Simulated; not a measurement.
The calculation used DFT PBE, scalar-relativistic, plane waves, PAW. Settings: cutoff 420 eV, Γ-centred meshes spaced at most about 0.3 Å⁻¹, and about 0.25 Å⁻¹ or finer for metals (2π included), Gaussian smearing. No spin polarisation.

All energies are static (0 K, no zero-point motion).

Two forms of Cd₄SbO were relaxed alike.

A.

```
CELL_PARAMETERS angstrom
0.00000 4.49011 4.49011
4.49011 0.00000 4.49011
4.49011 4.49011 0.00000
ATOMIC_POSITIONS crystal
Cd 0.66388 0.11204 0.11204
Cd 0.11204 0.66388 0.11204
Cd 0.11204 0.11204 0.66388
Cd 0.11204 0.11204 0.11204
Sb 0.75000 0.75000 0.75000
O 0.25000 0.25000 0.25000
```

B.

```
CELL_PARAMETERS angstrom
4.43607 0.00000 0.00000
0.00000 4.43607 0.00000
0.00000 0.00000 7.06034
ATOMIC_POSITIONS crystal
Cd 0.50000 0.00000 0.70710
Cd 0.00000 0.50000 0.29290
Cd 0.50000 0.00000 0.29290
Cd 0.00000 0.50000 0.70710
Sb 0.00000 0.00000 0.00000
O 0.50000 0.50000 0.50000
```

**Question.** Which is lower in energy, and by how much?

**Answer.** B is lower, by 39 meV/atom. A has space group F-43m (No. 216), 30.2 Å³/atom and no gap on its mesh; B has space group P4/mmm (No. 123), 23.2 Å³/atom and no gap. Counting Cd or Sb atoms around O (for each partner element, those within 1.25 times its shortest distance or 1.15 times the sum of covalent radii, where it is the nearest in units of that sum or under 1.3; the shortest distance is added where it is long for a bond), A has O 4 and B has O 8 from 2.7 Å. The denser one is the lower, and pressure would at first widen the difference. Both come from invented guesses.

These runs have no spin–orbit coupling, which can matter for Sb. Cells relaxed within their symmetry can be saddle points.
